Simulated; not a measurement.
Theory: DFT PBE, scalar-relativistic, plane waves, PAW. All cells share a 420 eV cutoff and Γ-centred k meshes spaced about 0.3 Å⁻¹ or finer (0.25 for metals, 2π included). No spin polarisation.

Relaxed structures of Zn3S4, with energies over the first row. Coordination counts S atoms around Zn (those within 1.25 times the shortest such distance or 1.15 times the sum of covalent radii, 1.27 where that leaves under three; a slash parts the counts of unlike sites).

| # | form | sites | V (Å³/atom) | coordination | ΔE (meV/atom) |
| --- | --- | --- | --- | --- | --- |
| 1 | I-4m2 | Zn 4e, 2a; S 4f, 4f | 21.8 | Zn 4 | 0 |
| 2 | P-43m | Zn 3d; S 4e | 21.4 | Zn 4 | 189 |

A further structure, relaxed alike:

```cif
data_structure
_symmetry_space_group_name_H-M 'P 1'
_symmetry_Int_Tables_number 1
_cell_length_a 5.2937
_cell_length_b 5.2937
_cell_length_c 6.3410
_cell_angle_alpha 90.000
_cell_angle_beta 90.000
_cell_angle_gamma 95.960
_cell_volume 176.74
loop_
_atom_site_label
_atom_site_type_symbol
_atom_site_fract_x
_atom_site_fract_y
_atom_site_fract_z
_atom_site_occupancy
Zn1 Zn 0.50000 0.00000 0.51996 1
Zn2 Zn 0.00000 0.50000 0.51996 1
Zn3 Zn 0.50000 0.50000 0.81781 1
S1 S 0.15081 0.15081 0.31159 1
S2 S 0.84919 0.84919 0.31159 1
S3 S 0.76600 0.23400 0.75955 1
S4 S 0.23400 0.76600 0.75955 1
```

Problem. Place it among the others.

Solution. It falls between rows 1 and 2, 144 meV/atom above row 1, with space group Cmm2 (No. 35) and 25.2 Å³/atom. Counting S atoms around Zn, this cell has Zn 2/4 and row 1 has Zn 4. This cell and row 1 both hold S–S pairs. Zn on a site of symmetry 2 is surrounded by 4 S at 2.34–2.47 Å; around Zn on a site of symmetry mm2 lie 2 S at 2.12 Å; S on its first site has 1 S at 2.14 Å and 2 Zn at 2.47 Å; S on its second site has 1 Zn at 2.12 Å and 2 Zn at 2.34 Å.

Weakly bound directions are ill-defined at this level, which has no dispersion term (Cmm2), and this can change margins and order among such cells. With atoms moved at random, row 1 (by 30 meV/atom) fell into a lower structure. Row 2 and the further cell had no clear such test and can be saddle points.

Run times: 3 of the runs behind this (PBE cell relaxation; inputs of 7 atoms) needed 46 s to 4.7 min of wall time each, on one thread of Arm Neoverse V1. Launch command: `dft run input.yaml --threads 1 --pin off --max-ram 2560MiB --backend cpu --events-out ev --progress --plain --runs-dir out`. The hosts were shared, so the times are rough. The program was a development build.
